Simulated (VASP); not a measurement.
## Input and output of a VASP r²SCAN single-point calculation on AlAs (strained zincblende)

INCAR

```
EDIFF = 1E-7
LCHARG = .FALSE.
LWAVE = .FALSE.
METAGGA = R2SCAN
LASPH = .TRUE.
SIGMA = 0.01
PREC = Accurate
ISIF = 2
NELM = 120
ENCUT = 520
NBANDS = 11
ISMEAR = 0
ALGO = Normal
LREAL = .FALSE.
NSW = 0
IBRION = -1
```

KPOINTS

```
KPOINTS created by Atomic Simulation Environment
0
Gamma
8 8 8
0 0 0
```

KPOINTS_OPT

```
special points
7
Reciprocal
0.0000000000 0.0000000000 0.0000000000 1
-0.5000000000 -0.5000000000 0.0000000000 1
-0.3750000000 -0.3750000000 0.2500000000 1
-0.3750000000 0.0000000000 0.3750000000 1
0.0000000000 0.0000000000 0.5000000000 1
-0.5000000000 -0.2500000000 0.2500000000 1
0.0000000000 0.5000000000 0.5000000000 1
```

POSCAR

```
Al As
 1.0000000000000000
     0.0000000000000000    2.8389246376999999    2.8673138841000001
     2.8389246376999999    0.0000000000000000    2.8673138841000001
     2.8389246376999999    2.8389246376999999    0.0000000000000000
 Al  As
   1   1
Cartesian
  0.0000000000000000  0.0000000000000000  0.0000000000000000
  1.4194623188500000  1.4194623188500000  1.4336569420499998
```

VASP ran with the recommended PBE PAW datasets (8 valence electrons in the cell).

Command

```
mpirun -np 1 vasp_std
```

From OUTCAR

```
k-points           NKPTS =     59   k-points in BZ     NKDIM =     59   number of bands    NBANDS=     11

   NELECT =       8.0000    total number of electrons

   dimension x,y,z NGX =    30 NGY =   30 NGZ =   30
   dimension x,y,z NGXF=    60 NGYF=   60 NGZF=   60

  energy-cutoff  :      520.00
  volume of cell :       46.22
      direct lattice vectors                 reciprocal lattice vectors
     0.000000000  2.838924638  2.867313884    -0.176123027  0.176123027  0.174379234
     2.838924638  0.000000000  2.867313884     0.176123027 -0.176123027  0.174379234
     2.838924638  2.838924638  0.000000000     0.176123027  0.176123027 -0.174379234

 k-points in reciprocal lattice and weights: KPOINTS created by Atomic Simulation Env
   0.00000000  0.00000000  0.00000000       0.002
   0.12500000  0.00000000  0.00000000       0.016
   0.25000000  0.00000000  0.00000000       0.016
   0.37500000 -0.00000000  0.00000000       0.016
   0.50000000  0.00000000  0.00000000       0.008
   0.12500000  0.12500000  0.00000000       0.004
   0.25000000  0.12500000  0.00000000       0.016
   0.37500000  0.12500000  0.00000000       0.016
   ...

 E-fermi :   3.6182

 k-point     1 :       0.0000    0.0000    0.0000
  band No.  band energies     occupation
      1      -8.7060      2.00000
      2       3.4713      2.00000
      3       3.5229      2.00000
      4       3.5229      2.00000
      5       6.0494      0.00000
      6       8.1751      0.00000
      7       8.1751      0.00000
      8       8.1929      0.00000
      9      12.8948      0.00000
     10      13.0819      0.00000
     11      13.1358      0.00000

 k-point     2 :       0.1250    0.0000    0.0000
  band No.  band energies     occupation
      1      -8.5496      2.00000
      2       2.1211      2.00000
      3       3.3230      2.00000
      4       3.3665      2.00000
      5       6.7467      0.00000
      6       8.4662      0.00000
      7       8.4681      0.00000
      8       8.6221      0.00000
      9      12.3398      0.00000
     10      12.4812      0.00000
     11      13.8514      0.00000

 k-point     3 :       0.2500    0.0000    0.0000
  band No.  band energies     occupation
      1      -8.1165      2.00000
      2       0.1272      2.00000
      3       2.9919      2.00000
      4       3.0541      2.00000
      5       6.5560      0.00000
      6       8.8063      0.00000
      7       8.8420      0.00000
      8      10.4531      0.00000
      9      12.3061      0.00000
     10      12.3470      0.00000
     11      13.6156      0.00000

 k-point     4 :       0.3750   -0.0000    0.0000
  band No.  band energies     occupation
      1      -7.5594      2.00000
      2      -1.4576      2.00000
      3       2.7245      2.00000
      4       2.8020      2.00000
      5       6.2070      0.00000
      6       8.6773      0.00000
      7       8.7491      0.00000
      8      11.7982      0.00000
      9      13.6573      0.00000
     10      13.6908      0.00000
     11      13.9525      0.00000

 k-point     5 :       0.5000    0.0000    0.0000
  band No.  band energies     occupation
      1      -7.2641      2.00000
      2      -2.1059      2.00000
      3       2.6266      2.00000
      4       2.7099      2.00000
      5       6.0754      0.00000
      6       8.5567      0.00000
      7       8.6345      0.00000
      8      11.8622      0.00000
      9      15.3972      0.00000
     10      15.7321      0.00000
     11      15.8413      0.00000

 k-point     6 :       0.1250    0.1250    0.0000
  band No.  band energies     occupation
      1      -8.4995      2.00000
      2       2.1517      2.00000
      3       3.0333      2.00000
      4       3.0333      2.00000
      5       7.3971      0.00000
      6       7.5755      0.00000
      7       8.9980      0.00000
      8       8.9980      0.00000
      9      11.2867      0.00000
     10      13.3660      0.00000
     11      14.2070      0.00000

 k-point     7 :       0.2500    0.1250    0.0000
  band No.  band energies     occupation
      1      -8.1582      2.00000
      2       0.6401      2.00000
      3       2.6504      2.00000
      4       2.6667      2.00000
      5       7.2818      0.00000
      6       8.0815      0.00000
      7       9.5633      0.00000
      8       9.6454      0.00000
      9      11.5225      0.00000
     10      13.4076      0.00000
     11      14.9165      0.00000

 k-point     8 :       0.3750    0.1250    0.0000
  band No.  band energies     occupation
      1      -7.6288      2.00000
      2      -0.9628      2.00000
      3       2.1726      2.00000
      4       2.4289      2.00000
      5       7.0021      0.00000
      6       8.4346      0.00000
      7       9.6338      0.00000
      8      10.2459      0.00000
      9      13.2460      0.00000
     10      14.4147      0.00000
     11      14.6441      0.00000

 k-point     9 :       0.5000    0.1250    0.0000
  band No.  band energies     occupation
      1      -7.2045      2.00000
      2      -1.9174      2.00000
      3       1.7812      2.00000
      4       2.4415      2.00000
      5       6.8712      0.00000
      6       8.3498      0.00000
      7       9.2908      0.00000
      8      11.9131      0.00000
      9      13.6312      0.00000
     10      15.5756      0.00000
     11      15.8359      0.00000

 k-point    10 :      -0.3750    0.1250    0.0000
  band No.  band energies     occupation
      1      -7.3025      2.00000
      2      -1.7074      2.00000
      3       1.6392      2.00000
      4       2.6758      2.00000
      5       6.9765      0.00000
      6       8.5154      0.00000
      7       9.0912      0.00000
      8      11.9702      0.00000
      9      13.1919      0.00000
     10      14.0655      0.00000
     11      15.7533      0.00000

 k-point    11 :      -0.2500    0.1250    0.0000
  band No.  band energies     occupation
      1      -7.8092      2.00000
      2      -0.4768      2.00000
      3       1.8192      2.00000
      4       3.0470      2.00000
      5       7.2739      0.00000
      6       8.8208      0.00000
      7       8.9797      0.00000
      8      10.4216      0.00000
      9      11.6330      0.00000
     10      13.9967      0.00000
     11      15.0658      0.00000

 k-point    12 :      -0.1250    0.1250    0.0000
  band No.  band energies     occupation
      1      -8.2972      2.00000
      2       1.0853      2.00000
      3       2.4310      2.00000
      4       3.3657      2.00000
      5       7.3991      0.00000
      6       8.3355      0.00000
      7       8.5914      0.00000
      8       9.6899      0.00000
      9      11.5270      0.00000
     10      12.8168      0.00000
     11      14.8730      0.00000

 k-point    13 :       0.2500    0.2500    0.0000
  band No.  band energies     occupation
      1      -7.9217      2.00000
      2       0.2756      2.00000
      3       2.1908      2.00000
      4       2.1908      2.00000
      5       6.5185      0.00000
      6       7.7037      0.00000
      7      10.8029      0.00000
      8      10.8029      0.00000
      9      11.4284      0.00000
     10      14.2173      0.00000
     11      16.4878      0.00000

 k-point    14 :       0.3750    0.2500    0.0000
  band No.  band energies     occupation
      1      -7.4771      2.00000
      2      -0.7625      2.00000
      3       1.5582      2.00000
      4       1.9185      2.00000
      5       6.4501      0.00000
      6       7.7252      0.00000
      7      10.6236      0.00000
      8      11.2931      0.00000
      9      13.7130      0.00000
     10      15.1419      0.00000
     11      16.6024      0.00000

 k-point    15 :       0.5000    0.2500    0.0000
  band No.  band energies     occupation
      1      -7.0379      2.00000
      2      -1.5848      2.00000
      3       0.7644      2.00000
      4       1.9193      2.00000
      5       6.5076      0.00000
      6       9.1606      0.00000
      7      10.3759      0.00000
      8      10.9523      0.00000
      9      14.4573      0.00000
     10      15.6075      0.00000
     11      17.1301      0.00000

 k-point    16 :      -0.3750    0.2500    0.0000
  band No.  band energies     occupation
      1      -6.9682      2.00000
      2      -1.6628      2.00000
      3       0.3305      2.00000
      4       2.1899      2.00000
      5       6.8188      0.00000
      6       9.8353      0.00000
      7      10.4990      0.00000
      8      11.5709      0.00000
      9      12.7204      0.00000
     10      13.1421      0.00000
     11      16.8099      0.00000

 ...

  Total       -0.1658565     -0.1658565     -0.3470168      0.0000000     -0.0000000     -0.0000000
  in kB       -5.7495010     -5.7495010    -12.0295135      0.0000000     -0.0000000     -0.0000000
  external PRESSURE =      -7.8428385 kB  Pullay stress =       0.0000000 kB

 POSITION                                       TOTAL-FORCE (eV/Angst)
 -----------------------------------------------------------------------------------
      0.00000      0.00000      0.00000        -0.000000      0.000000     -0.000000
      1.41946      1.41946      1.43366         0.000000      0.000000      0.000000
 -----------------------------------------------------------------------------------
    total drift:                               -0.000002     -0.000002     -0.000002

  FREE ENERGIE OF THE ION-ELECTRON SYSTEM (eV)
  ---------------------------------------------------
  free  energy   TOTEN  =       -22.6935826144 eV

  energy  without entropy=      -22.6935826144  energy(sigma->0) =      -22.69358261
```

```
gap between bands v and c : 1.79 eV
least direct gap          : 2.53 eV
pressure                  : -0.8 GPa
```

Band v is the last that the valence electrons fill when counted band by band, and c is the next.

The run took about 93 s on one core of a shared host (Intel Xeon Platinum 8488C) and held 0.19 GiB at most.
